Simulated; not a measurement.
The cell is Bi3B4Sb as one 8-atom ordering (I-42m) on the zincblende lattice; cell and atoms were relaxed with r2SCAN. It is tetragonal, I-42m (No. 121); conventional cell a = 5.428 Å, c = 10.854 Å, 19.99 Å³ an atom. Sb has 4 B at 2.28 Å; B has 1 Sb at 2.28 Å and 3 Bi at 2.37–2.38 Å; Bi has 4 B at 2.37 Å; Bi has 4 B at 2.38 Å.

```
CELL_PARAMETERS angstrom
-2.71386 2.71386 5.42701
2.71386 -2.71386 5.42701
2.71386 2.71386 -5.42701
ATOMIC_POSITIONS crystal
Sb 0.00000 0.00000 0.00000
B 0.63623 0.63623 0.51654
Bi 0.25000 0.75000 0.50000
B 0.88031 0.36377 0.00000
Bi 0.50000 0.50000 0.00000
B 0.11969 0.11969 0.48346
Bi 0.75000 0.25000 0.50000
B 0.36377 0.88031 0.00000
```

The questions ask for values computed with an electronic-structure code on this geometry. No magnetic order. The prototype was imposed, so other structures may be more stable.

Given (6×6×6 mesh): The PBE gap is indirect, 0.56 eV (Γ to X), below the direct gap of 0.82 eV at Γ.

Question: Estimate the gap with r2SCAN on 6×6×6.

Answer: r2SCAN gives an indirect gap of 0.68 eV, from Γ to X; the least direct gap is 0.96 eV at Γ. The gap differs by +0.12 eV from PBE's.

Question: What does HSE06 give for the gap (4×4×4 mesh)?

Answer: The HSE06 gap is indirect, 1.10 eV (Γ to X), below the direct gap of 1.31 eV at Γ. The gap differs by +0.54 eV from PBE's.

Question: How does the gap change from PBE to PBE0 (4×4×4)?

Answer: With PBE0 the valence top lies at Γ and the conduction bottom at X, 1.71 eV higher; the smallest vertical gap, at Γ, is 1.93 eV. The gap differs by +1.15 eV from PBE's.

Question: What do these levels agree on?

Answer: r2SCAN covers 21 % of the step from PBE to HSE06. Among these functionals the gap stays indirect.

The meshes of the hybrids are coarse, so their gaps aren't converged to the digits shown.

Time and hardware: 7 timed runs behind this (inputs of 8 atoms) took 6.1 to 57 s of wall time each (median 48 s), on 2 threads of AMD EPYC 7R13 (Zen 3), plus one NVIDIA H100 GPU for 3 of the runs. For example: r2SCAN single point, 17 s on 2 threads; PBE relaxation, 48 s on 2 threads; r2SCAN relaxation, 49 s on 2 threads; PBE0 single point, 57 s on one NVIDIA H100 GPU, with 2 threads. Each time covers all that its run computed. The hosts were shared with other jobs. The program was a development build.
